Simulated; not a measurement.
Theory: DFT PBE, scalar-relativistic, plane waves, PAW. Several structures of MnAlC4N4 were relaxed, and the powder pattern of one of them was computed from 10° to 70° in 2θ (λ = 1.5406 Å; lines under 1 % are left out).

Cu Kα1 powder pattern (kinematic, no thermal factors).
2θ (°) (relative intensity): 15.35 (5), 21.77 (100), 26.75 (32), 34.75 (6), 38.19 (25), 44.38 (24), 47.23 (6), 49.96 (6), 52.58 (3), 55.11 (1), 59.95 (23), 64.57 (2), 66.81 (2), 69.02 (12)

Question: Which structure gives it?
1. Space group P4/mmm (No. 123), tetragonal, a = 7.187 Å, c = 3.365 Å. Al has 4 C at 2.00 Å; Mn has 4 N at 1.91 Å; C is surrounded by 1 N at 1.17 Å and 1 Al at 2.00 Å; N is surrounded by 1 C at 1.17 Å and 1 Mn at 1.91 Å.
2. Space group Cmmm (No. 65), orthorhombic, a = 7.155 Å, b = 7.958 Å, c = 7.163 Å. Around Al lie 4 C at 1.99 Å; Mn is surrounded by 4 N at 1.90 Å; C has 1 N at 1.17 Å and 1 Al at 1.99 Å; N has 1 C at 1.17 Å and 1 Mn at 1.90 Å.
3. Space group P-43m (No. 215), cubic, a = 5.768 Å. Al has 4 N at 1.84 Å; around Mn lie 4 C at 1.97 Å; C has 1 N at 1.18 Å and 1 Mn at 1.97 Å; N has 1 C at 1.18 Å and 1 Al at 1.84 Å.

Answer: 3. Its strongest line, at 2θ = 21.77°, has d = λ/(2 sin θ) = 4.079 Å and is the (1 1 0) reflection of the conventional P-43m cell with a = 5.768 Å. The others have their strongest lines at 17.4° (1); 20.8° (2).

The cells needn't be stable.
